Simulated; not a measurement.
Theory: DFT PBE, scalar-relativistic, plane waves, PAW, and for the lanthanide a 4f-in-core norm-conserving potential. Settings: cutoff 690 eV, Γ-centred meshes spaced at most about 0.3 Å⁻¹, and about 0.25 Å⁻¹ or finer for metals (2π included), Gaussian smearing. No spin polarisation in the final relaxations.

These are static total energies at zero pressure.

Two relaxed structures of HoSbTe₃:

A.

```
CELL_PARAMETERS angstrom
5.76705 0.00000 0.00000
0.00000 5.76705 0.00000
0.00000 0.00000 5.76705
ATOMIC_POSITIONS crystal
Ho 0.50000 0.50000 0.50000
Sb 0.00000 0.00000 0.00000
Te 0.00000 0.50000 0.50000
Te 0.50000 0.00000 0.50000
Te 0.50000 0.50000 0.00000
```

B.

```
CELL_PARAMETERS angstrom
5.65316 0.00000 0.00000
0.00000 5.65316 0.00000
0.00000 0.00000 5.65316
ATOMIC_POSITIONS crystal
Ho 0.50000 0.50000 0.50000
Sb 0.00000 0.00000 0.00000
Te 0.50000 0.00000 0.00000
Te 0.00000 0.50000 0.00000
Te 0.00000 0.00000 0.50000
```

Question: Which would you expect to be lower, and how large is the difference?

Answer: A is lower, by 95 meV/atom. A has the cubic perovskite type, space group Pm-3m (No. 221), 38.4 Å³/atom and no gap on its mesh; B has the cubic perovskite type, space group Pm-3m (No. 221), 36.1 Å³/atom and no gap. Counting Te atoms around Ho and Sb (those within 1.25 times the shortest such distance or 1.15 times the sum of covalent radii, 1.27 where that leaves under three; the shortest distance is added where it exceeds 1.18 times the sum of covalent radii), A has Ho 6, Sb 12 from 4.1 Å and B has Ho 12 from 4.0 Å, Sb 6. The lower one is the more open, so pressure narrows the difference. In A, around Ho lie 6 Te at 2.88 Å; around Sb lie 12 Te at 4.08 Å (long against covalent radii, as for large ions); around Te lie 2 Ho at 2.88 Å, 4 Sb at 4.08 Å and 8 Te at 4.08 Å. In B, around Ho lie 12 Te at 4.00 Å; around Sb lie 6 Te at 2.83 Å; around Te lie 2 Sb at 2.83 Å, 4 Ho at 4.00 Å and 8 Te at 4.00 Å. Both come from invented guesses. A third cell relaxed alike, in P4/mmm, lies 105 meV/atom below the lower of the two.

Spin–orbit coupling, which can matter for Sb and Te, is left out. Cells relaxed within their symmetry can be saddle points.

The lanthanide is trivalent by construction, without f bands, f moments or other valences.

Time and hardware: 3 of the runs behind this (PBE cell relaxation; inputs of 5 atoms) took 3.3 to 18 min of wall time each, on one thread of Intel Xeon at 2.5 GHz (Skylake/Cascade Lake). Launch command: `dft run input.yaml --threads 1 --pin off --max-ram 2560MiB --backend cpu --events-out ev --progress --plain --runs-dir out`. The hosts were shared, and the program was a development build.
